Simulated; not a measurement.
**TiTe: input and output**

Input file of the program:

```yaml
crystal:
  lattice:
    - [0.0, 2.892004, 2.892004]
    - [2.892004, 0.0, 2.892004]
    - [2.892004, 2.892004, 0.0]
  atoms:
    - { symbol: Te, position: [0.0, 0.0, 0.0] }
    - { symbol: Ti, position: [0.5, 0.5, 0.5] }
  symmetry: { tolerance: 0.0003 }
kpoints:
  mp_grid: { grid: [8, 8, 8], shift: [0, 0, 0] }
  band_path:
    path:
      - [0.0, 0.0, 0.0]
      - [0.5, 0.0, 0.5]
      - [0.625, 0.25, 0.625]
      - [0.375, 0.375, 0.75]
      - [0.0, 0.0, 0.0]
      - [0.5, 0.5, 0.5]
      - [0.5, 0.25, 0.75]
      - [0.5, 0.0, 0.5]
    npoints: 8
magnetization:
  spin_polarized: false
scf:
  occupations: { method: methfessel_paxton, width: 0.04 }
  lower_state_search: "off"
  max_iter: 200
hamiltonian:
  pseudopotentials: { kind: paw }
  xc: pbe
basis:
  ecutwfc: 420
  fft_grid_basis: typed
output:
  forces: true
  stress: true
  eigenvalues: true
  bader: true
  populations: true
  elf: true
  write_potential: true
  volumetric_format: npy
  dos:
    e_range: [-12, 8]
    de: 0.05
    projected: { site_lists: { Te: [Te], Ti: [Ti] } }
checkpoint:
  read: saved_state
```

The saved state is an earlier solution for the same cell, perhaps on another mesh. 

Excerpt of what it printed:

```
Free energy (F): -9480.2218 eV
Harris-Foulkes:  -9480.2218 eV  (|F-HF|=1.08e-7)
Internal energy: -9480.2221 eV  (E = F + TS)
E sigma→0 (E₀):  -9480.2219 eV
Entropy (-TS):   0.0004 eV (0.189 meV/atom)
Fermi energy:    12.2342 eV
Step filling:    the computed levels leave a gap of 0.0033 eV = 0.1 smearing widths at the electron count; against every level under it full and every level over it empty, smearing changes F+E_penalty+E_count by +0.278 meV and its σ→0 estimate by +0.183 meV
--- Per-component energies (eV) ---
  E_band       = -406.1023
  E_kinetic    = 451.8305
  E_local      = -2013.1936  (includes V_loc(G=0)·N_el)
  E_nonlocal   = -298.7029
  E_hartree    = 1116.4272
  E_xc         = -220.8757
  E_vxc        = -225.0619  (∫ρ·V_xc dr)
  E_paw        = -5711.9603  (= ΣΔE_a)
  E_vpaw       = -553.8311  (= ΣTr[D̂ρ^β])
  E_aug_tail   =  0.0000  (compensation charges beyond the density's cutoff)
  E_ewald      = -2803.7473
  E_smearing   = 0.0004  (= −TS)
--- Stress (GPa, compression-positive) ---
       -4.7296       0.0000       0.0000
        0.0000      -4.7296       0.0000
        0.0000       0.0000      -4.7296
  P = ⅓ Tr σ = -4.7296 GPa (-47.296 kbar)
--- Löwdin populations: 2 sites ---
  site symbol       q [e]
     0     Te     16.2794
     1     Ti     11.5597
  spilling = 0.0057 (of n_electrons = 28.0000)
```

Origin: a known structure type with other elements, at an estimated volume, so it need not be a known compound. Caveats: many states at the Fermi level without spin polarisation, so a magnetic state may lie lower.

The run behind this (2 atoms in its input) took 14 s of wall time on one thread (processor not recorded). The program was a development build.
